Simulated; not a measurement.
Crystal: NaAu2.

```
Na Au
1.0
     1.48191    0.85558    7.46920
    -1.48191    0.85558    7.46920
     0.00000   -1.71116    7.46920
Na Au
1 2
Cartesian
  0.0000 0.0000 0.0000
  0.0000 0.0000 4.9960
  0.0000 0.0000 17.4116
```

The cell was built by a generator and needn't be a form met in nature.

```yaml
Program: an electronic-structure code
Task: relaxation of cell and atoms
Functional: LDA
Potentials_or_basis: built-in PAW
Cutoff: "420 eV (not typed: the program's choice for these potentials)"
k_mesh: 10 × 10 × 10
Occupations: fermi-dirac, width 0.05 eV
Spin: no spin polarisation
```

At the start: volume 18.94 Å³/atom.

**Question.** Where does the relaxation end?

**Answer.** It ends after 7 steps and the volume is 17.17 Å³/atom (-9.4 %); space group R-3m (No. 166, to 0.05 Å).

The path:
```tsv
step	energy change (eV)	largest force (eV/Å)	volume (Å³)
1	0.0000	0.2159	56.82
2	-0.0632	0.8128	49.25
3	-0.1446	0.0624	52.26
4	-0.1506	0.0093	51.70
5	-0.1518	0.0148	51.49
6	-0.1519	0.0010	51.50
7	-0.1509	0.0011	51.50
```

Final structure:
```yaml
crystal:
  lattice:
    - [1.42480, 0.82261, 7.32400]
    - [-1.42480, 0.82261, 7.32400]
    - [0.00000, -1.64522, 7.32400]
  atoms:
    - { symbol: Na, position: [0.00000, 0.00000, 0.00000] }
    - { symbol: Au, position: [0.22309, 0.22309, 0.22309] }
    - { symbol: Au, position: [0.77691, 0.77691, 0.77691] }
```

Caveat: the plane-wave basis is chosen anew once the cell has moved, so the energies of steps on either side of that aren't comparable; the PAW data sets come from PBE, with cores solved anew for the run's functional, which leaves a small shift of forces and pressure.

Run time: the LDA cell relaxation behind this (3 atoms in its input) needed 26 s on 2 threads of Arm Neoverse V2, with a peak memory of 0.43 GiB. Command: `dft run input.yaml --threads 2 --pin off --max-ram 5632MiB --backend cpu --events-out ev --progress --plain --runs-dir out`. The host was shared, so the time is rough. The program was a development build.
